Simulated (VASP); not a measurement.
# C: relaxation of the cell, by dispersion

C, P6_3/mmc (no. 194), 4 atoms in the cell.

| Dispersion | Volume (A^3) | Pressure left (GPa) | Ionic steps | SCF steps in all |
|---|---|---|---|---|
| none | 40.859 | -0.03 | 10 | 104 |
| TS | 34.740 | 0.02 | 5 | 43 |
| TS by libMBD | 34.732 | 0.02 | 5 | 43 |
| TS by libMBD, surface set | 34.732 | 0.02 | 5 | 43 |

Limits: row 1: the layers (or molecules) are held by dispersion, which PBE lacks or has only in part, so their distance isn't the crystal's.

## Input of the first row

INCAR:
```
SYSTEM = C
PREC = Accurate
ENCUT = 600
EDIFF = 1E-7
ISMEAR = 0
SIGMA = 0.02
LREAL = .False.
LASPH = .True.
ALGO = Normal
NELM = 100
ISIF = 3
LWAVE = .False.
LCHARG = .False.
IBRION = 2
NSW = 50
EDIFFG = -0.01
```

KPOINTS:
```
k-points
0
Gamma
  9 9 3
```

POSCAR:
```
C
1.0
    2.4610000000      0.0000000000      0.0000000000
   -1.2305000000      2.1312885187      0.0000000000
    0.0000000000      0.0000000000      6.7080000000
C
4
Direct
    0.0000000000      0.0000000000      0.2500000000
    0.0000000000      0.0000000000      0.7500000000
    0.3333333333      0.6666666667      0.2500000000
    0.6666666667      0.3333333333      0.7500000000
```

Commands:
```
cat potpaw_PBE.64/C/POTCAR > POTCAR
mpirun -np 1 vasp_std > vasp.out
```

Changes of the last row against the first:
```
+ IVDW = 14
+ LIBMBD_METHOD = ts
+ LIBMBD_VDW_PARAMS_KIND = tssurf
```

VASP 6.6.1 took 76 s on 1 core (Intel Xeon Platinum 8259CL @ 2.50GHz (Skylake/Cascade Lake)), a shared host.
